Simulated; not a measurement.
Theory: DFT PBE, scalar-relativistic, plane waves, PAW. All cells share a 420 eV cutoff and Γ-centred k meshes spaced at most about 0.3 Å⁻¹ (about 0.25 or finer for metals, 2π included). No spin polarisation.

These are static total energies at zero pressure.

Compare these two cells of ScIn3As, each relaxed at this level.

A.

```yaml
crystal:
  lattice:
    - [5.11383, 0.00000, 0.00000]
    - [0.00000, 5.11383, 0.00000]
    - [0.00000, 0.00000, 5.36894]
  atoms:
    - { symbol: Sc, position: [0.50000, 0.50000, 0.00804] }
    - { symbol: In, position: [0.50000, 0.00000, 0.30137] }
    - { symbol: In, position: [0.00000, 0.50000, 0.30137] }
    - { symbol: In, position: [0.00000, 0.00000, 0.86422] }
    - { symbol: As, position: [0.50000, 0.50000, 0.52208] }
```

B.

```yaml
crystal:
  lattice:
    - [3.79176, 0.00000, 0.00000]
    - [0.00000, 3.79176, 0.00000]
    - [0.00000, 0.00000, 18.41132]
  atoms:
    - { symbol: Sc, position: [0.00000, 0.50000, 0.93300] }
    - { symbol: Sc, position: [0.50000, 0.00000, 0.06700] }
    - { symbol: In, position: [0.50000, 0.00000, 0.33627] }
    - { symbol: In, position: [0.50000, 0.00000, 0.55245] }
    - { symbol: In, position: [0.00000, 0.50000, 0.23732] }
    - { symbol: In, position: [0.50000, 0.00000, 0.76268] }
    - { symbol: In, position: [0.00000, 0.50000, 0.66373] }
    - { symbol: In, position: [0.00000, 0.50000, 0.44755] }
    - { symbol: As, position: [0.50000, 0.00000, 0.91790] }
    - { symbol: As, position: [0.00000, 0.50000, 0.08210] }
```

**Question.** Which is lower in energy, and by how much?

**Answer.** B is lower, by 0.40 eV/atom. A has space group P4mm (No. 99), 28.1 Å³/atom and no gap on its mesh; B has space group P4/nmm (No. 129), 26.5 Å³/atom and no gap. Counting In or Sc atoms around As (for each partner element, those within 1.25 times its shortest distance or 1.15 times the sum of covalent radii, where it is the nearest in units of that sum or under 1.3; a plus sign parts groups by distance over the sum of covalent radii), A has As 2+4 and B has As 5+1. The denser one is the lower, and pressure would at first widen the difference. Both come from invented guesses.

Cells relaxed within their symmetry can be saddle points.
